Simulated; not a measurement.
# TlSe from its elements: all-electron against pseudopotential results

```yaml
crystal:
  lattice:
    - [3.75471, 0.00000, 0.00000]
    - [0.00000, 3.75471, 0.00000]
    - [0.00000, 0.00000, 3.75471]
  atoms:
    - { symbol: Tl, position: [0.50000, 0.50000, 0.50000] }
    - { symbol: Se, position: [0.00000, 0.00000, 0.00000] }
```

The cell comes from a relaxation on PAW files under the same functional, begun from a database entry that needn't be the ground state.

All numbers are PBE results (scalar-relativistic) from the program, with a Γ-centred 11×11×11 k mesh, Fermi–Dirac smearing of 0.05 eV, no spin polarisation. Methods: LAPW: all electrons, basis error target 0.5 meV/atom; PAW: frozen-core files, cutoff 420 eV; crystal datasets: all electrons, by PAW datasets that the program makes for each cell.

The elements are taken as Se trigonal Se, Tl hcp, each relaxed on PAW files under the same functional and computed by the same method as the compound; zero-point and thermal terms are left out. PBE lacks dispersion, which leaves layered or molecular solids underbound, be they references or the compound itself.

Spin–orbit coupling is left out, which matters for the heavy atoms.

Task: What is the formation energy by LAPW, and how far do the other methods lie from it?

Result: -0.074 eV/atom; PAW -1.2 meV/atom; crystal datasets +0.1 meV/atom. The compound is bound against these elements; other compounds of the system weren't compared.

Task: Give the LAPW value for one formula unit in kJ/mol.

Result: -0.074 eV/atom × 2 atoms × 96.485 kJ/(mol·eV) = -14.3 kJ/mol, at zero temperature and without zero-point motion.

Timing: 3 timed runs behind this (inputs of 2 atoms) took 5 to 24 s of wall time each, on one thread of Arm Neoverse V2. Launch command: `dft run input.yaml --threads 1 --pin off --max-ram 2048MiB --backend cpu --events-out ev --progress --plain --runs-dir out`. The hosts were shared with other jobs. The program was a development build.
